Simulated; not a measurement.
Structures of SrZn$_{3}$: which is lowest?

Plane-wave DFT with scalar-relativistic PAW potentials, cutoff 420 eV, Γ-centred meshes chosen by cell and gap, Gaussian smearing with energies taken to zero width. Every cell was relaxed (cell and atoms) in a run of its own, within the symmetry of its start. Functional: PBE.

Relaxed structures (starts from databases or built by putting these elements on another compound's sites):
A. Pm-3m, 4 atoms in the computed cell, a = 4.561 Å; sites (symmetry × multiplicity) Sr m-3m × 1, Zn 4/mm.m × 3; start: built
B. P6_3/mmc, 8 atoms in the computed cell, a = 5.266 Å, c = 8.810 Å; sites (symmetry × multiplicity) Sr -6m2 × 2, Zn -6m2 × 2 + 3m. × 4; start: built

Task: Rank them by energy. Could pressure change the order?

Result:
```tsv
structure	group	E − E(lowest) (meV/atom)	V (Å³/atom)	gap on mesh (eV)
A	Pm-3m	0.0	23.72	0.00
B	P6_3/mmc	159	26.45	0.00
```

A is lowest, 159 meV/atom under B. The lowest is also the densest of these, so pressure wouldn't bring one of the others in at first order. Other structures may lie lower than all of these, and vibrations aren't counted.

Cost: of two timed runs behind this (PBE cell relaxation; inputs of 4 to 8 atoms), the shorter needed 20 s of wall time and the longer 2 min, on one thread of Intel Xeon 6975P-C (Granite Rapids). The hosts were shared, and the program was a development build.
